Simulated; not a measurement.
Zincblende PbS, relaxed with r2SCAN, was run in a PAW code under altered settings. All numbers are computed, without spin polarisation but where a row says otherwise.

```yaml
crystal:
  lattice:
    - [0.00000, 3.30098, 3.30098]
    - [3.30098, 0.00000, 3.30098]
    - [3.30098, 3.30098, 0.00000]
  atoms:
    - { symbol: Pb, position: [0.00000, 0.00000, 0.00000] }
    - { symbol: S, position: [0.25000, 0.25000, 0.25000] }
```

The base run's other keys:
```yaml
kpoints:
  mp_grid: { grid: [4, 4, 4] }
hamiltonian:
  xc: hse06
scf:
  occupations: { method: fixed }
  n_extra_bands: 4
```

It takes 14 iterations with 1411 plane waves at 420 eV and 8 k points, and leaves a mean stress of +0.08 GPa. The gap over this mesh is 1.293 eV.

Outcomes, with energy and stress as changes against the base:
```
                                  setting    outcome  ΔF (meV/atom)  Δ mean stress (GPa)  gap on the mesh (eV)  iterations
         scf.exx.singularity: regularized  converged           +0.2                  0.0                 1.293          14
PBE hybrid, exx coeff 0.35, omega 0.1 1/Å  converged              –                 -0.3                 1.912          15
 PBE hybrid, exx coeff 1.5, omega 0.5 1/Å    refused              –                    –                     –           –
                    hamiltonian.xc: wpbeh  converged              –                 +0.1                 1.227          14
                   basis.ecutrho_ratio: 8  converged            0.0                  0.0                 1.293          14
                          scf.n_bands: 12    refused              –                    –                     –           –
```
A dash marks a value that wasn't obtained or can't be compared. Stress is positive in compression.

- PBE hybrid, exx coeff 0.35, omega 0.1 1/Å. That is 35 % exact exchange, screened with ω = 0.1 1/Å, against HSE06's 25 % screened at 0.208 1/Å. The mean stress moves by -0.3 GPa and the gap on the mesh by +0.619 eV (to 1.912). Totals of different functionals aren't comparable. The program warns that on this mesh the truncation of the exchange isn't bounded, so part of the change can be an error of the mesh.
- PBE hybrid, exx coeff 1.5, omega 0.5 1/Å. The program doesn't start. Error: invalid value for `hamiltonian.xc.exx.coeff`: must be finite and in (0, 1]; got 1.5
- hamiltonian.xc: wpbeh. The mean stress moves by +0.1 GPa and the gap on the mesh by -0.066 eV (to 1.227). It's another functional on the same cell, so totals aren't comparable.
- scf.n_bands: 12. The input is refused before any iteration. Error: YAML parse error: line 16 column 3: unknown field `n_bands`, expected one of max_iter, algorithm, n_extra_bands, self_checks, convergence, lower_state_search, omitted_lower_state_checks, lower_solution_reach, mixing, occupations, eigensolver, initial_density, exx

Within 1 meV an atom, 0.1 GPa and 0.005 eV of the base stay: scf.exx.singularity: regularized; basis.ecutrho_ratio: 8.

Spin-orbit coupling is left out; in compounds of Pb, Bi, Tl or Hg it can lower a gap by up to about 1 eV, split its edges or invert the bands.

The stress of a hybrid is loosely converged in these runs.

The meshes of the hybrids are coarse, so their gaps aren't converged to the digits shown.
